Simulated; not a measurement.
All numbers below come from DFT PBE, scalar-relativistic, plane waves, PAW. Settings: cutoff 420 eV, Γ-centred meshes spaced at most about 0.3 Å⁻¹, and about 0.25 Å⁻¹ or finer for metals (2π included), Gaussian smearing. No spin polarisation in the final relaxations.

These are static total energies at zero pressure.

Two forms of ScAl2 were relaxed alike.

A.

```yaml
crystal:
  lattice:
    - [3.05943, 0.00000, 0.00000]
    - [-1.52971, 2.64954, 0.00000]
    - [0.00000, 0.00000, 7.13328]
  atoms:
    - { symbol: Sc, position: [0.00000, 0.00000, 0.00000] }
    - { symbol: Al, position: [0.33333, 0.66667, 0.65699] }
    - { symbol: Al, position: [0.66667, 0.33333, 0.34301] }
```

B.

```yaml
crystal:
  lattice:
    - [1.56773, 0.90513, 6.81164]
    - [-1.56773, 0.90513, 6.81164]
    - [0.00000, -1.81025, 6.81164]
  atoms:
    - { symbol: Sc, position: [0.00000, 0.00000, 0.00000] }
    - { symbol: Al, position: [0.78141, 0.78141, 0.78141] }
    - { symbol: Al, position: [0.21859, 0.21859, 0.21859] }
```

Problem. Which is lower in energy, and by how much?

Solution. B is lower, by 108 meV/atom. A has Sc and Al ordered on fcc sites, space group P-3m1 (No. 164), 19.3 Å³/atom and no gap on its mesh; B has space group R-3m (No. 166), 19.3 Å³/atom and no gap. Counting all near atoms (those within 1.25 times the shortest distance at each site), A and B both have Sc 12, Al 12. Both come from invented guesses.

Cells relaxed within their symmetry can be saddle points. The R-3m cell of ScAl2 came from shaking the P-3m1 one.

Of two of the runs behind this (PBE cell relaxation; inputs of 3 atoms), the shorter needed 25 s of wall time and the longer 2.8 min, on one thread of Arm Neoverse V1. Launch command: `dft run input.yaml --threads 1 --pin off --max-ram 2048MiB --backend cpu --events-out ev --progress --plain --runs-dir out`. The hosts were shared, and the program was a development build.
